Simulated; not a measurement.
## Structure search for Ti5W

The calculation used DFT PBE, scalar-relativistic, plane waves, PAW. Settings: cutoff 420 eV, Γ-centred meshes spaced at most about 0.3 Å⁻¹, and about 0.25 Å⁻¹ or finer for metals (2π included), Gaussian smearing. No spin polarisation.

Formation energies are uncorrected and refer to the elements' standard structures at the same level.

All energies are static (0 K, no zero-point motion). Only the structures computed here compete, so a lower one can exist. For metals, differences of a few meV/atom aren't resolved. These runs have no spin–orbit coupling, which can matter for W.

Invented guesses were relaxed alike, and ends that match in structure were merged. ΔE counts from the first row. Coordination counts all near atoms (those within 1.25 times the shortest distance at each site; a plus sign parts nearer from farther groups; a slash parts the counts of unlike sites). The ends were matched against large subsets of the Crystallography Open Database and the Materials Project, so a missing match doesn't prove that a structure is unreported.

| # | reached from | type and space group | atoms | Å³/atom | coordination | ΔE (meV/atom) | gap on mesh (eV) | in databases |
| --- | --- | --- | --- | --- | --- | --- | --- | --- |
| 1 | Ti and W ordered on bcc sites | Cmmm (No. 65) | 6 | 17.0 | Ti 14/8+6, W 8+6 | 0 | 0.00 | no match |
| 2 | Ti and W ordered on hcp sites | P-6m2 (No. 187) | 6 | 17.0 | Ti 12, W 12 | 39 | 0.00 | no match |
| 3 | Ti and W ordered on fcc sites | P4/mmm (No. 123) | 6 | 17.0 | Ti 12, W 12 | 49 | 0.00 | no match |

The lowest: Space group Cmmm (No. 65), orthorhombic, a = 3.125 Å, b = 4.654 Å, c = 13.989 Å. Ti on a site of symmetry mm2 is surrounded by 8 Ti at 2.80–2.88 Å, 2 Ti at 3.13 Å and 4 Ti at 3.32–3.36 Å; around Ti on a second site of symmetry mm2 lie 2 W at 2.70 Å, 6 Ti at 2.80–2.88 Å, 2 Ti at 3.13 Å, 2 W at 3.21 Å and 2 Ti at 3.36 Å; Ti on a site of symmetry mmm has 8 Ti at 2.80–2.83 Å, 2 Ti at 3.13 Å and 4 Ti at 3.32 Å; W has 4 Ti at 2.70 Å, 4 W at 2.80 Å, 2 W at 3.13 Å and 4 Ti at 3.21 Å. Its energy over the elements is +0.07 eV/atom. A positive value: parting into the elements would lower its energy. An observed structure of this formula, if there is one, may be missing.

```cif
data_structure
_symmetry_space_group_name_H-M 'Cmmm'
_symmetry_Int_Tables_number 65
_cell_length_a 3.1252
_cell_length_b 4.6535
_cell_length_c 13.9888
_cell_angle_alpha 90.000
_cell_angle_beta 90.000
_cell_angle_gamma 90.000
_cell_volume 203.44
loop_
_atom_site_label
_atom_site_type_symbol
_atom_site_symmetry_multiplicity
_atom_site_Wyckoff_symbol
_atom_site_fract_x
_atom_site_fract_y
_atom_site_fract_z
_atom_site_occupancy
Ti1 Ti 4 k 0.00000 0.00000 0.83095 1
Ti2 Ti 4 l 0.50000 0.00000 0.65777 1
Ti3 Ti 2 b 0.50000 0.00000 0.00000 1
W1 W 2 d 0.00000 0.00000 0.50000 1
```

The second: Space group P-6m2 (No. 187), hexagonal, a = 2.877 Å, c = 14.251 Å. Around Ti on a site of symmetry 3m lie 9 Ti at 2.86–2.88 Å and 3 W at 2.92 Å; around Ti on a site of symmetry -6m2 lie 12 Ti at 2.88–2.91 Å; Ti on a second site of symmetry 3m is surrounded by 12 Ti at 2.86–2.91 Å; W is surrounded by 6 W at 2.88 Å and 6 Ti at 2.92 Å. Counting all near atoms, the first has Ti 14/8+6, W 8+6 and the second has Ti 12, W 12. Cells relaxed within their symmetry can be saddle points.

Space group P-6m2 (No. 187). a = 2.877 Å, b = 2.877 Å, c = 14.251 Å, α = 90.00°, β = 90.00°, γ = 120.00°
```csv
atom,site,symmetry,x,y,z
Ti,2h,3m.,0.3333,0.6667,0.8311
Ti,1d,-6m2,0.3333,0.6667,0.5000
Ti,2i,3m.,0.6667,0.3333,0.3323
W,1e,-6m2,0.6667,0.3333,0.0000
```

Some candidate types were left out of the draw beforehand, so a known form may be missing.
